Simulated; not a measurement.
# K3Sb: the cell at several levels of theory, part 2 of 2

The system is K3Sb, BiF3 type, a generated structure that needn't be the ground state.

Plane waves. Earlier steps stand in the parts before.

## Step 3: r2SCAN: cell and atoms

Start: the result of step 2.

File input.yaml:

```yaml
crystal:
  lattice:
    - [0.0, 4.2775841604, 4.2775841604]
    - [4.2775841604, 0.0, 4.2775841604]
    - [4.2775841604, 4.2775841604, 0.0]
  atoms:
    - { symbol: K, position: [0.25, 0.25, 0.25] }
    - { symbol: K, position: [0.75, 0.75, 0.75] }
    - { symbol: K, position: [0.5, 0.5, 0.5] }
    - { symbol: Sb, position: [0.0, 0.0, 0.0] }
kpoints:
  mp_grid: { grid: [6, 6, 6] }
hamiltonian:
  xc: r2scan
scf:
  occupations: { method: fermi_dirac, width: 0.02 }
relax:
  f_tol: 0.005
  cell: {}
```

The run is started by

```sh
$ dft run input.yaml --threads 2 --pin off --max-ram 2211MiB --backend cpu --events-out ev --progress --plain --runs-dir out
```

Output, shortened:

```text
Warning: RAYON_NUM_THREADS=2 ignored (pool sized by the plan → 2); use --threads N
[...]
Pseudopotentials: kind: paw
Pseudopotential: K, paw, valence charge 9, recommended cutoff 500 eV (meta_gga), K.paw
Pseudopotential: Sb, paw, valence charge 15, recommended cutoff 500 eV (meta_gga), Sb.paw
Functional definition: r2SCAN
[...]
Crystal: 4 atoms, lattice volume = 156.540 Å³
Basis set: ecut = 500 eV, 3943 PW (Γ), exchange–correlation on 180×180×180 points (64 copies of the dense FFT grid, shifted against one another)
Bands: 26, of which v1, the nominal top of the filled ones, is band 21 counted from 1 (20 counted from 0)
Symmetry: 48 space group operations
Space group: Fm-3m (ITA 225), of the structure as read, at distance tolerance 5.4e-5 Å
k-points: 16 of 216
[...]
  atom   3  K      0.00000000    -0.00000000     0.00000000
  atom   4  Sb    -0.00000000     0.00000000    -0.00000000
[...]
--- Stress (GPa, compression-positive) ---
        0.018764      -0.000000      -0.000000
       -0.000000       0.018764      -0.000000
       -0.000000      -0.000000       0.018764
  P = ⅓ Tr σ = 0.0188 GPa (0.188 kbar)
--- Relaxed structure (3 steps of the walk, 3 accepted, 1 SCFs on fresh bases) ---
  F+E_penalty+E_count = -11128.73438474 eV   max|allowed force component| = 3.469e-17 eV/Å   (the final SCF, on the basis selected at the relaxed cell)
  cell:  # Å, volume = 150.8083 Å³
    - [-1.912754892036196e-34, 4.224725119210876, 4.224725119210876]
    - [4.224725119210876, -7.643058049343386e-34, 4.224725119210876]
    - [4.224725119210876, 4.224725119210876, 8.532757775399762e-34]
  atoms:
    - { symbol: K, position: [0.25, 0.25, 0.25] }
    - { symbol: K, position: [0.75, 0.75, 0.75] }
    - { symbol: K, position: [0.5, 0.5, 0.5] }
    - { symbol: Sb, position: [8.170818867344275e-35, -1.025785852063544e-34, -4.4686684711269416e-35] }
```

Run time: 24 s. Hardware: 2 threads of an x86-64 CPU, shared host; peak memory 0.89 GiB.

Step by step:

```csv
step,energy change (meV/atom),largest force (eV/Å),pressure (GPa),volume (Å³/atom)
1,0.0,0.0000,-0.50,39.135
2,-1.4,0.0000,-0.31,38.580
3,-2.3,0.0000,0.02,37.702
4,-2.2,0.0000,0.02,37.702
```

Step 4 solves the same cell on a plane-wave basis chosen anew, so the energy can jump there without a move.

The table lists every geometry solved, with passes on a fresh basis, whose energies don't compare exactly with the rows above.

|  | before | after | change |
| --- | --- | --- | --- |
| a (Å) | 8.555 | 8.449 | -1.24 % |
| volume (Å³/atom) | 39.135 | 37.702 | -3.66 % |
| shortest distance (Å) | 3.704 | 3.659 | -1.24 % |
| space group | Fm-3m | Fm-3m | same |

## Step 4: PBEsol: cell and atoms

The cell of step 2 is the starting point.

input.yaml, as its differences from that of step 3:

```diff
@@ -13,3 +13,3 @@
 hamiltonian:
-  xc: r2scan
+  xc: pbesol
 scf:
```

The run is started by

```sh
$ dft run input.yaml --threads 2 --pin off --max-ram 2211MiB --backend cpu --events-out ev --progress --plain --runs-dir out
```

Output, shortened:

```text
Warning: RAYON_NUM_THREADS=2 ignored (pool sized by the plan → 2); use --threads N
[...]
[... 3 set-up lines as earlier in the session ...]
Functional definition: PBEsol
[...]
Crystal: 4 atoms, lattice volume = 156.540 Å³
Basis set: ecut = 420 eV, 3119 PW (Γ), exchange–correlation on 90×90×90 points (8 copies of the dense FFT grid, shifted against one another)
Bands: 26, of which v1, the nominal top of the filled ones, is band 21 counted from 1 (20 counted from 0)
[... 2 set-up lines as earlier in the session ...]
k-points: 16 of 216
[...]
SCF iter   1: F=—  HF=-10957.722393 eV  |F-HF|=—  |Δ(HF+E_count)|=         —  Δρ=2.02e-3  dr2=4.96e-3  ethr=1.77e-3  ⟨swp⟩=7.9  Hψ=2104  notcnv=0
[...]
  atom   3  K      0.00000000     0.00000000    -0.00000000
  atom   4  Sb    -0.00000000    -0.00000000    -0.00000000
[...]
--- Stress (GPa, compression-positive) ---
       -0.002743      -0.000000      -0.000000
       -0.000000      -0.002743      -0.000000
       -0.000000      -0.000000      -0.002743
  P = ⅓ Tr σ = -0.0027 GPa (-0.027 kbar)
--- Relaxed structure (4 steps of the walk, 4 accepted, 1 SCFs on fresh bases) ---
  F+E_penalty+E_count = -10957.74132937 eV   max|allowed force component| = 2.776e-17 eV/Å   (the final SCF, on the basis selected at the relaxed cell)
  cell:  # Å, volume = 147.6778 Å³
    - [-2.408359437423306e-34, 4.19528756358998, 4.19528756358998]
    - [4.19528756358998, 8.682036252926003e-34, 4.19528756358998]
    - [4.19528756358998, 4.19528756358998, -3.662298648643706e-35]
  atoms:
    - { symbol: K, position: [0.25, 0.25, 0.25] }
    - { symbol: K, position: [0.7499999999999999, 0.7499999999999999, 0.7499999999999999] }
    - { symbol: K, position: [0.5, 0.5, 0.5] }
    - { symbol: Sb, position: [7.855711054522927e-35, -7.457063030860568e-35, -7.621212217074481e-35] }
```

Run time: 42 s. Hardware: 2 threads of an x86-64 CPU, shared host; peak memory 0.49 GiB.

The steps:

| step | energy change (meV/atom) | largest force (eV/Å) | pressure (GPa) | volume (Å³/atom) |
| --- | --- | --- | --- | --- |
| 1 | 0.0 | 0.0000 | -0.75 | 39.135 |
| 2 | -3.2 | 0.0000 | -0.50 | 38.313 |
| 3 | -5.5 | 0.0000 | 0.06 | 36.764 |
| 4 | -5.5 | 0.0000 | 0.00 | 36.919 |
| 5 | -5.4 | 0.0000 | 0.00 | 36.919 |

Step 5 solves the same cell on a plane-wave basis chosen anew, so the energy can jump there without a move.

The table lists every geometry solved, with passes on a fresh basis, whose energies don't compare exactly with the rows above.

|  | before | after | change |
| --- | --- | --- | --- |
| a (Å) | 8.555 | 8.391 | -1.92 % |
| volume (Å³/atom) | 39.135 | 36.919 | -5.66 % |
| shortest distance (Å) | 3.704 | 3.633 | -1.92 % |
| space group | Fm-3m | Fm-3m | same |

## Step 5: The cells side by side

The summary covers parts 1 to 2.

| level | a (Å) | volume (Å³/atom) | space group | SCF geometries |
| --- | --- | --- | --- | --- |
| PBE | 8.555 | 39.135 | Fm-3m | 7 |
| r2SCAN | 8.449 | 37.702 | Fm-3m | 4 |
| PBEsol | 8.391 | 36.919 | Fm-3m | 5 |

In words: The first relaxation changed the volume by +21.2 % from the start. The volume runs from PBEsol (least) to PBE (most), a spread of 6.0 %, or 2.0 % in length if all axes shared it alike.
